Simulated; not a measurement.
All numbers below come from DFT PBE, scalar-relativistic, plane waves, PAW. Settings: cutoff 420 eV, Γ-centred meshes spaced at most about 0.3 Å⁻¹, and about 0.25 Å⁻¹ or finer for metals (2π included), Gaussian smearing. No spin polarisation.

Temperature and zero-point effects are left out.

Task: Order these relaxed structures of IrRu₂ by energy, lowest first, with the energy over the lowest of them.
A.

```xyz
6
Lattice="2.7324 0.0000 0.0000 -1.3662 2.3663 0.0000 0.0000 0.0000 12.9966" Properties=species:S:1:pos:R:3 pbc="T T T"
Ru    0.0000    1.5776    1.0514
Ru    0.0000    1.5776    5.4469
Ru    1.3662    0.7888    7.5498
Ru    1.3662    0.7888   11.9452
Ir    0.0000    1.5776    9.7475
Ir    1.3662    0.7888    3.2492
```

B.

```xyz
3
Lattice="0.0000 2.9355 2.9355 2.9355 0.0000 2.9355 2.9355 2.9355 0.0000" Properties=species:S:1:pos:R:3 pbc="T T T"
Ru    1.4677    1.4677    1.4677
Ru    4.4032    4.4032    4.4032
Ir    0.0000    0.0000    0.0000
```

C.

```xyz
3
Lattice="2.7060 0.0000 0.0000 -1.3530 2.3434 0.0000 0.0000 0.0000 6.6414" Properties=species:S:1:pos:R:3 pbc="T T T"
Ru    1.3530    0.7811    4.3946
Ru    0.0000    1.5623    2.2468
Ir    0.0000    0.0000    0.0000
```

Result: A (0 meV/atom), C (59 meV/atom), B (783 meV/atom). Forms: A P6_3/mmc; C P-3m1; B fluorite type, Fm-3m. Counting all near atoms (those within 1.25 times the shortest distance at each site; a plus sign parts nearer from farther groups): A has Ru 12, Ir 12; C has Ru 12, Ir 12; B has Ru 4+6, Ir 8. All come from invented guesses. Shaken at random and relaxed again, C came back.

These runs have no spin–orbit coupling, which can matter for Ir. Cells without such a test can be saddle points. Some types were kept out of the candidates beforehand, so the set may lack a known form.
